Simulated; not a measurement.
An input:

```yaml
crystal:
  lattice:
    - [0.0, 1.9705765473, 1.9705765473]
    - [1.9705765473, 0.0, 1.9705765473]
    - [1.9705765473, 1.9705765473, 0.0]
  atoms:
    - { symbol: Pt, position: [0.0, 0.0, 0.0] }
hamiltonian:
  xc: r2scan
  pseudopotentials:
    kind: paw
    paw:
      Pt: "pseudopotentials/Pt.paw"
basis:
  ecutwfc: 500
  fft_grid_basis: typed
kpoints:
  mp_grid: { grid: [14, 14, 14], shift: [0, 0, 0] }
magnetization:
  spin_polarized: false
scf:
  occupations: { method: methfessel_paxton, width: 0.3 }
  lower_state_search: "off"
output:
  stress: true
```

Terminal output

```
Engine: dft, aarch64-unknown-linux-gnu
Pseudopotentials: kind: paw
Pseudopotential: Pt, paw, valence charge 18, recommended cutoff 500 eV (meta_gga) 
Functional definition: r2SCAN
  parameter k0 = 0.174
  parameter k1 = 0.065
  parameter a1 = 4.9479
  exchange = r2scan_x(k0 = k0, k1 = k1, a1 = a1)
  correlation = r2scan_c
Crystal: 1 atoms, lattice volume = 15.304 Å³
Basis set: ecut = 500 eV, 387 PW (Γ), exchange–correlation on 96×96×96 points (64 copies of the dense FFT grid, shifted against one another)
Bands: 13, of which v1, the nominal top of the filled ones, is band 9 counted from 1 (8 counted from 0)
Symmetry: 48 space group operations
Space group: Fm-3m (ITA 225), of the structure as read, at distance tolerance 2.5e-5 Å
k-points: 104 of 2744
Non-local potential: Pt, projectors of the file, l = 0: 3, l = 1: 2, l = 2: 2, l = 3: 1
PAW form: soft (Blöchl's): semilocal exchange-correlation on the pseudo side does not see the compensation charge
PAW frozen core: Pt, regenerated for the run's functional (the file was generated under x = pbe(κ = 0.804, μ = 0.2195149727645171), c = pbe(β = 0.06672455060314922))
PAW one-centre angular grid: Pt, 590 points (default); XC on 160 Gauss nodes
Initial density: superposition of atomic densities (neutral atoms: chi_scale 0, normalization atom), corrected by the library's trained network
Initial wavefunctions: pseudopotential atomic-orbital guess
Functional: x = r2scan, c = r2scan; τ floored in thin density (d = 2e-4 eV/Å³)
SCF iter   1: F=—  HF=-12536.791176 eV  |F-HF|=—  |Δ(HF+E_count)|=         —  Δρ=1.38e-2  dr2=2.14e-2  dr2_τ=1.13e-2  ethr=1.77e-3  ⟨swp⟩=4.3  Hψ=6939  notcnv=0
SCF iter   2: F=—  HF=-12536.796016 eV  |F-HF|=—  |Δ(HF+E_count)|=   4.84e-3  S|Δr|=    0.00e0  Δρ=6.71e-3  dr2=4.13e-3  dr2_τ=6.32e-4  ethr=1.19e-4  ⟨swp⟩=1.1  Hψ=2208  notcnv=0
SCF iter   3: F=—  HF=-12536.796458 eV  |F-HF|=—  |Δ(HF+E_count)|=   4.42e-4  S|Δr|=    0.00e0  Δρ=1.21e-3  dr2=1.32e-4  dr2_τ=8.53e-6  ethr=2.29e-5  ⟨swp⟩=2.1  Hψ=1786  notcnv=0
SCF iter   4: F=—  HF=-12536.796507 eV  |F-HF|=—  |Δ(HF+E_count)|=   4.92e-5  S|Δr|=    0.00e0  Δρ=2.12e-4  dr2=5.47e-6  dr2_τ=6.71e-7  ethr=7.32e-7  ⟨swp⟩=2.0  Hψ=1866  notcnv=0
SCF iter   5: F=—  HF=-12536.796512 eV  |F-HF|=—  |Δ(HF+E_count)|=   4.86e-6  S|Δr|=    0.00e0  Δρ=3.74e-5  dr2=1.05e-7  dr2_τ=1.51e-8  ethr=3.04e-8  ⟨swp⟩=2.8  Hψ=2308  notcnv=0
SCF iter   6: F=-12536.796512 eV  HF=-12536.796512 eV  |F-HF|=1.21e-8  |Δ(HF+E_count)|=   8.51e-8  S|Δr|=    0.00e0  Δρ=1.80e-5  dr2=2.41e-8  dr2_τ=2.26e-9  ethr=5.56e-10  ⟨swp⟩=4.0  Hψ=4177  notcnv=0
SCF 1 converged in 6 iterations: F = -12536.796512 eV  dr2 = 2.41e-8
SCF converged after 6 iterations
Stability not checked: this state was not tested for a lower state beside it, because cold or Methfessel-Paxton smearing, or corrected tetrahedra, fill the levels in a way that the test cannot read (fill_not_monotonic; see scf.lower_state_search)
Free energy (F): -12536.796512 eV
Harris-Foulkes:  -12536.796512 eV  (|F-HF|=1.21e-8)
Internal energy: -12536.788935 eV  (E = F + TS)
E sigma→0 (E₀):  -12536.794618 eV
Entropy (-TS):   -0.007578 eV (-7.578 meV/atom)
Fermi energy:    22.660668 eV
--- Per-component energies (eV) ---
  E_band       = -153.966544
  E_kinetic    = 637.850889
  E_local      = -1485.111662  (includes V_loc(G=0)·N_el)
  E_nonlocal   = 202.019886
  E_hartree    = 552.484820
  E_xc         = -250.187331
  E_vxc        = -337.631034  (∫ρ·V_xc dr)
  E_paw        = -9479.864521  (= ΣΔE_a)
  E_vpaw       = -297.636254  (= ΣTr[D̂ρ^β])
  E_aug_tail   = 0.000152  (compensation charges beyond the density's cutoff)
  E_vtau       = 21.566774  (kinetic-family band-sum trace: ∫τ·v_τ [+ j·A + Jᵃ·Aᵃ] dr)
  E_ewald      = -2713.749674
  E_core_change = -0.231494  (= ΣΔE_core)
  E_smearing   = -0.007578  (= −TS)
  E_closure    = 0.000000  (closes the sum)
  Σ components = -12536.796512   (vs F -12536.796512, Δ=0.00e0)
--- Stress (GPa, compression-positive) ---
       -0.333675       0.000000      -0.000000
       -0.000000      -0.333675       0.000000
       -0.000000       0.000000      -0.333675
  P = ⅓ Tr σ = -0.3337 GPa (-3.337 kbar)
```

Launched by

```sh
dft run input.yaml --threads 2 --pin off --max-ram 5120MiB --backend cpu --events-out ev --progress --plain --runs-dir out
```

On 2 threads of Arm Neoverse V2 (shared host) this took about 1.4 s of wall time and 2.5 s of CPU time, with 0.33 GiB at the peak.
